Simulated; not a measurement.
Level of theory: DFT PBE, scalar-relativistic, plane waves, PAW. All cells share a 420 eV cutoff and Γ-centred k meshes spaced about 0.3 Å⁻¹ or finer (0.25 for metals, 2π included). No spin polarisation.

A search for InSb₂As₃ relaxed 20 candidates briefly (structure types from databases with the species swapped, cells proposed by chemical analogy and random cells on Wyckoff sites, of up to 6 atoms) and refined the best few, then tested the leader with random kicks.

Formation energies are uncorrected and refer to the elements' standard structures at the same level.

Task: What did the search find?

Result: Space group Cm (No. 8), monoclinic, a = 18.558 Å, b = 4.044 Å, c = 4.203 Å, β = 98.7°. In has 5 As at 2.79–3.00 Å and 1 As at 3.40 Å; around Sb on its first site lie 3 As at 2.72–2.73 Å, 2 As at 3.15 Å and 1 As at 3.50 Å; Sb on its second site has 3 As at 2.68–2.75 Å, 2 As at 3.12 Å and 1 As at 3.34 Å; As on its first site has 2 Sb at 2.72 Å, 1 In at 2.79 Å, 2 Sb at 3.15 Å and 1 Sb at 3.34 Å; As on its second site is surrounded by 3 Sb at 2.73–2.75 Å, 2 Sb at 3.12 Å and 1 In at 3.40 Å; 1 more site not described. It came from a cell proposed by chemical analogy (I4/mmm), after a further fall when its atoms were moved at random. Its energy over the elements is −0.01 eV/atom, and it has no gap on the mesh. Its phonons weren't computed. 1 candidate of the short list didn't finish refining.

```cif
data_structure
_symmetry_space_group_name_H-M 'Cm'
_symmetry_Int_Tables_number 8
_cell_length_a 18.5577
_cell_length_b 4.0443
_cell_length_c 4.2033
_cell_angle_alpha 90.000
_cell_angle_beta 98.731
_cell_angle_gamma 90.000
_cell_volume 311.81
loop_
_atom_site_label
_atom_site_type_symbol
_atom_site_symmetry_multiplicity
_atom_site_Wyckoff_symbol
_atom_site_fract_x
_atom_site_fract_y
_atom_site_fract_z
_atom_site_occupancy
In1 In 2 a 0.50888 0.50000 0.01814 1
Sb1 Sb 2 a 0.67615 0.00000 0.70590 1
Sb2 Sb 2 a 0.84061 0.50000 0.37023 1
As1 As 2 a 0.66087 0.50000 0.12387 1
As2 As 2 a 0.82499 0.00000 0.79724 1
As3 As 2 a 0.98666 0.50000 0.48461 1
```

It is the lowest that this search found, not a proven ground state; larger cells weren't tried, and a mixture of other phases may lie lower. Spin–orbit coupling, which can matter for Sb, is left out. The reference form of As is held partly by dispersion forces, which this level lacks. The runs of the search kept here took about 230 CPU minutes on Intel(R) Xeon(R) Platinum 8488C (Sapphire Rapids), a shared host. Some types were kept out of the candidates beforehand, so the set may lack a known form.
